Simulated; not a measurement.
A crystal relaxed with r2SCAN has space group P3m1 (No. 156) and a = 3.557 Å, c = 8.721 Å.

| atom | site | x | y | z |
| --- | --- | --- | --- | --- |
| P | 1a | 0.0000 | 0.0000 | 0.9938 |
| Xx | 1b | 0.3333 | 0.6667 | 0.3258 |
| Xx | 1c | 0.6667 | 0.3333 | 0.6770 |
| B | 1b | 0.3333 | 0.6667 | 0.0634 |
| B | 1c | 0.6667 | 0.3333 | 0.4185 |
| B | 1a | 0.0000 | 0.0000 | 0.7714 |

r2SCAN gives an indirect gap of 0.62 eV, from Γ to k = (0, 0.414, 0.193); the least direct gap is 1.13 eV at Γ. With HSE06 the valence top lies at Γ and the conduction bottom at k = (0, 0.414, 0.193), 1.06 eV higher; the smallest vertical gap, at Γ, is 1.66 eV. With PBE0 the valence top lies at Γ and the conduction bottom at k = (0, 0.414, 0.193), 1.71 eV higher; the smallest vertical gap, at Γ, is 2.32 eV. Meshes: r2SCAN 12×12×4, HSE06 6×6×2, PBE0 6×6×2.

Question: Which element is Xx?
A. Ta
B. N
C. Nb
D. Sb

Answer: D. Xx is Sb: B3Sb2P as one 6-atom ordering (P3m1) on the zincblende lattice. P is surrounded by 4 B at 1.94–2.14 Å; Sb is surrounded by 4 B at 2.21–2.29 Å; Sb is surrounded by 4 B at 2.21–2.25 Å; B is surrounded by 3 P at 2.14 Å and 1 Sb at 2.29 Å; B is surrounded by 4 Sb at 2.21–2.25 Å; B is surrounded by 1 P at 1.94 Å and 3 Sb at 2.21 Å.

No spin polarisation. The prototype was imposed, so other structures may be more stable.

Spin-orbit coupling is left out, which matters wherever the heavy atoms make up the band edges.

Where an edge lies off the special points, it is a point of the mesh or the k point where a search put PBE's edge or least direct gap, reused for the other functionals, whose own edges may lie a little apart.

Coordinates of k points refer to the reciprocal vectors of the primitive cell of the runs.

The meshes of the hybrids are coarse, so their gaps aren't converged to the digits shown.

Wall time of the runs with 6 atoms in the input: PBE band structure, 15 s; r2SCAN single point, 24 s; PBE relaxation, 66 s; r2SCAN relaxation, 71 s; PBE0 single point, 3.1 min; HSE06 single point, 4.1 min. They ran on 4 threads of Intel Xeon at 2.5 GHz (Skylake/Cascade Lake). Launch command: `dft run input.yaml --threads 4 --pin off --max-ram 6451MiB --backend cpu --events-out ev --progress --plain --runs-dir out`. The times give a sense of scale, and aren't a controlled comparison. The hosts were shared, so the times are rough. The program was a development build.
